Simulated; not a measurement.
All numbers below come from an electronic-structure code, DFT PBE, scalar-relativistic, plane waves, PAW. Settings: cutoff 420 eV, Γ-centred meshes spaced at most about 0.3 Å⁻¹ (2π included), Gaussian smearing. No spin polarisation.

These are static total energies at zero pressure.

Compare these two cells of Be₄TeSe₃, each relaxed at this level.

A.

```cif
data_structure
_symmetry_space_group_name_H-M 'I-42m'
_symmetry_Int_Tables_number 121
_cell_length_a 5.3029
_cell_length_b 5.3029
_cell_length_c 10.5965
_cell_angle_alpha 90.000
_cell_angle_beta 90.000
_cell_angle_gamma 90.000
_cell_volume 297.98
loop_
_atom_site_label
_atom_site_type_symbol
_atom_site_symmetry_multiplicity
_atom_site_Wyckoff_symbol
_atom_site_fract_x
_atom_site_fract_y
_atom_site_fract_z
_atom_site_occupancy
Be1 Be 8 i 0.26322 0.73678 0.12990 1
Te1 Te 2 a 0.00000 0.00000 0.00000 1
Se1 Se 4 d 0.50000 0.00000 0.25000 1
Se2 Se 2 b 0.50000 0.50000 0.00000 1
```

B.

```cif
data_structure
_symmetry_space_group_name_H-M 'R3m:H'
_symmetry_Int_Tables_number 160
_cell_length_a 3.7531
_cell_length_b 3.7531
_cell_length_c 36.7448
_cell_angle_alpha 90.000
_cell_angle_beta 90.000
_cell_angle_gamma 120.000
_cell_volume 448.24
loop_
_atom_site_label
_atom_site_type_symbol
_atom_site_symmetry_multiplicity
_atom_site_Wyckoff_symbol
_atom_site_fract_x
_atom_site_fract_y
_atom_site_fract_z
_atom_site_occupancy
Be1 Be 3 a 0.00000 0.00000 0.06700 1
Be2 Be 3 a 0.66667 0.33333 0.14745 1
Be3 Be 3 a 0.00000 0.00000 0.30823 1
Be4 Be 3 a 0.33333 0.66667 0.22808 1
Te1 Te 3 a 0.00000 0.00000 0.00033 1
Se1 Se 3 a 0.66667 0.33333 0.08634 1
Se2 Se 3 a 0.00000 0.00000 0.24758 1
Se3 Se 3 a 0.33333 0.66667 0.16699 1
```

**Question.** Which placement of the atoms is lower in energy, and by how much?

**Answer.** A is lower, by 9 meV/atom. The two share one framework of sites and differ in which element sits where. A has Te and Se ordered on zinc blende sites, space group I-42m (No. 121), 18.6 Å³/atom and a gap of 2.34 eV on its mesh; B has Te and Se ordered on zinc blende sites, space group R3m (No. 160), 18.7 Å³/atom and a gap of 1.67 eV. Counting Se or Te atoms around Be (for each partner element, those within 1.25 times its shortest distance or 1.15 times the sum of covalent radii, where it is the nearest in units of that sum or under 1.3), A and B both have Be 4. In A, Be has 3 Se at 2.25–2.27 Å and 1 Te at 2.41 Å; Te is surrounded by 4 Be at 2.41 Å; Se on a site of symmetry -4 has 4 Be at 2.27 Å; 1 more site not described. In B, Be on its first site has 3 Se at 2.28 Å and 1 Te at 2.45 Å; around Te lie 4 Be at 2.36–2.45 Å; Se on its first site has 4 Be at 2.25–2.28 Å; 5 more sites not described. Both come from invented guesses.

Spin–orbit coupling, which can matter for Te, is left out. Kohn–Sham gaps at this level usually fall short of measured ones. The missing spin–orbit coupling can work the other way here. Cells relaxed within their symmetry can be saddle points.
